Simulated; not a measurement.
Computed with an electronic-structure code, DFT PBE, scalar-relativistic, plane waves, PAW. All cells share a 420 eV cutoff and Γ-centred k meshes spaced at most about 0.3 Å⁻¹ (about 0.25 or finer for metals, 2π included). No spin polarisation.

These are static total energies at zero pressure.

Problem. Which of these relaxed structures of Sn2As is the lowest in energy?
A. Space group I4/mmm (No. 139), tetragonal, a = 3.662 Å, c = 11.351 Å. Sn has 4 As at 3.05 Å, 1 Sn at 3.23 Å and 8 Sn at 3.56–3.66 Å; As is surrounded by 8 Sn at 3.05 Å.
B. Space group P-62m (No. 189), hexagonal, a = 8.192 Å, c = 4.005 Å. Sn on its first site is surrounded by 4 As at 2.97–3.03 Å, 2 Sn at 3.29 Å, 4 Sn at 3.59 Å, 2 Sn at 3.81 Å and 2 Sn at 4.00 Å; Sn on its second site is surrounded by 4 As at 3.18 Å, 2 Sn at 3.29 Å, 1 As at 3.39 Å and 4 Sn at 3.59 Å; As on a site of symmetry -6 has 9 Sn at 3.03–3.18 Å; As on a site of symmetry -62m has 6 Sn at 2.97 Å and 3 Sn at 3.39 Å.

Solution. A. The other, B, lies 34 meV/atom higher. Forms: A I4/mmm; B Fe2P type, P-62m. Counting As atoms around Sn (those within 1.25 times the shortest such distance or 1.15 times the sum of covalent radii, 1.27 where that leaves under three; the shortest distance is added where it exceeds 1.18 times the sum of covalent radii; a slash parts the counts of unlike sites): A has Sn 4 from 3.1 Å; B has Sn 4/5 from 3.2 Å. Both come from invented guesses. The lowest form computed isn't among them: it has the anti-cadmium iodide type, space group P-3m1 (No. 164), 26.7 Å³/atom and lies 83 meV/atom below the best shown. Even the lowest of the cells shown lies +0.08 eV/atom against the elements.

No dispersion correction is applied, so the spacing and binding between layers, chains or molecules are poorly described (I4/mmm), and this can change margins and order among such cells. In I4/mmm, P-62m an odd number of electrons in the primitive cell allows no gap without spin; a larger cell or a magnetic state could open one. Cells relaxed within their symmetry can be saddle points. Some types were kept out of the candidates beforehand, so the set may lack a known form.
